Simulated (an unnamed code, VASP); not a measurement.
## One calculation of Hf2H, two programs

The input INCAR:

```
  PREC = Accurate
  ENCUT = 600
  EDIFF = 1E-7
  ISMEAR = 0
  SIGMA = 0.1
  LREAL = False
  LASPH = True
  NELM = 100
  ALGO = Normal
  ISIF = 3
  LWAVE = False
  LCHARG = False
  GGA = PE
  IBRION = 2
  NSW = 90
  EDIFFG = -0.04
```

The input KPOINTS:

```
regular mesh
0
Gamma
  6 6 4
```

POSCAR

```
Hf2H
1.0
    3.0125252900      0.0000000000      0.0000000000
   -1.5062626500      2.6089234300      0.0000000000
    0.0000000000      0.0000000000      4.8453409900
Hf H
2 1
Direct
    0.3333333300      0.6666666700      0.2500000000
    0.6666666700      0.3333333300      0.7500000000
    0.0000000000      0.0000000000      0.0000000000
```

Input for the unnamed code:

```yaml
crystal:
  lattice:
    - [3.01252529, 0.0, 0.0]
    - [-1.50626265, 2.60892343, 0.0]
    - [0.0, 0.0, 4.84534099]
  atoms:
    - { symbol: Hf, position: [0.33333333, 0.66666667, 0.25] }
    - { symbol: Hf, position: [0.66666667, 0.33333333, 0.75] }
    - { symbol: H, position: [0.0, 0.0, 0.0] }
basis:
  ecutwfc: 420
kpoints:
  mp_grid: { grid: [6, 6, 4] }
hamiltonian:
  xc: pbe
scf:
  occupations: { method: gaussian, width: 0.1 }
  lower_state_search: "off"
output:
  forces: true
  stress: true
  eigenvalues: true
relax:
  adjacent_minimum: "off"
  f_tol: 0.04
  max_steps: 70
  cell: { stress_tol: 0.4 }
```

Change from the starting cell: species swapped into the Ag2O type (P-3m1, No. 164).

Alike in both runs: task relaxation of cell and atoms; functional PBE; k mesh 6 × 6 × 4; occupations gaussian, width 0.1 eV; no spin polarisation.

|  | VASP | unnamed code |
| --- | --- | --- |
| version | VASP 6.6.1 | unnamed code |
| potentials or method | VASP PAW PBE potentials, release 64 (Hf_pv, H) | scalar-relativistic, plane waves, PAW |
| plane-wave cutoff (eV) | 600 | 420 |
| valence electrons in the cell | 21 | 53 |

VASP gave:

| Property | Result |
| --- | --- |
| gap on the k mesh at the Fermi level, each at its own relaxed structure (eV) | none |
| relaxed volume (Å³/atom) | 15.46 |
| relaxed cell length with the largest relative difference (Å) | 5.161 |
| energy change over the relaxation (meV/atom) | -259 |

Problem. Estimate the unnamed code's values.

Solution. gap on the k mesh at the Fermi level, each at its own relaxed structure (eV): none; relaxed volume (Å³/atom): 15.55; relaxed cell length with the largest relative difference (Å): 5.174; energy change over the relaxation (meV/atom): -269.

A gap of «none» marks a metal or a gap that the smearing closes. The two sets of potentials don't hold the same shells in valence.

Caveats: the k mesh is coarse (spacing up to 0.40 Å⁻¹), so the values aren't converged; the volume moved by over 15 % (VASP). Spin-orbit coupling is left out, which matters for the levels of Hf.

Time and hardware:

|  | unnamed code | VASP |
| --- | --- | --- |
| wall time | 13 s | not given |
| run on | 1 thread | 1 core |
| processor | Arm Neoverse V1 | Intel Xeon Platinum 8488C (Sapphire Rapids) |
| launch command | `dft run input.yaml --threads 1 --pin off --max-ram 2560MiB --backend cpu --events-out ev --progress --plain --runs-dir out` | `mpirun -np 1 vasp_std > vasp.out` |

Each run was timed once on a shared host, so it is rough. The unnamed code's time covers its whole relaxation, of 6 steps. The unnamed code was a development build.
